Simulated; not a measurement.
Put YAl₂N₃ in Imm2 (No. 44): Y on 2a; Al on 4d; N on 2b and 4d. The guess for YAl₂N₃ was proposed by analogy with related compounds.

Level of theory: DFT PBE, scalar-relativistic, plane waves, PAW. Cutoff 420 eV, Γ-centred mesh, Gaussian smearing, no spin polarisation.

Formation energies are uncorrected and refer to the elements' standard structures at the same level (N₂ as a molecule).

Q: Which cell and coordinates does it relax to?

A:

Space group Imm2 (No. 44). a = 3.298 Å, b = 10.120 Å, c = 4.604 Å, α = 90.00°, β = 90.00°, γ = 90.00°
```csv
atom,site,symmetry,x,y,z
Y,2a,mm2,0.0000,0.0000,0.9962
Al,4d,m..,0.0000,0.3270,0.9970
N,2b,mm2,0.5000,0.0000,0.3211
N,4d,m..,0.5000,0.3115,0.2193
```

Around Y lie 4 N at 2.23–2.29 Å, 2 Y at 3.30 Å and 10 Al at 3.31–3.33 Å; around Al lie 4 N at 1.90–1.95 Å, 6 Al at 3.23–3.30 Å and 5 Y at 3.31–3.33 Å; N on a site of symmetry mm2 has 2 Al at 1.93 Å and 2 Y at 2.23 Å; N on a site of symmetry m is surrounded by 3 Al at 1.90–1.95 Å and 1 Y at 2.29 Å. Another local minimum with the same sites may exist.

Q: And its energy and gap?

A: The formation energy is −1.263 eV/atom and the gap on the 10×10×10 mesh of the 6-atom cell is 1.87 eV.

The last run used Gaussian smearing of 0.02 eV. Kohn–Sham gaps at this level usually fall short of measured ones. A structure relaxed within its symmetry needn't be a true minimum. Another cell of the same search, in Cmc2_1, lies 124 meV/atom lower, so this cell isn't the stable form at this level.

Run times: 3 of the runs behind this (PBE cell relaxation; inputs of 6 to 12 atoms) took 23 s to 3.5 min of wall time each, on one thread of Arm Neoverse V2. Launch command: `dft run input.yaml --threads 1 --pin off --max-ram 2560MiB --backend cpu --events-out ev --progress --plain --runs-dir out`. The hosts were shared with other jobs. The program was a development build.
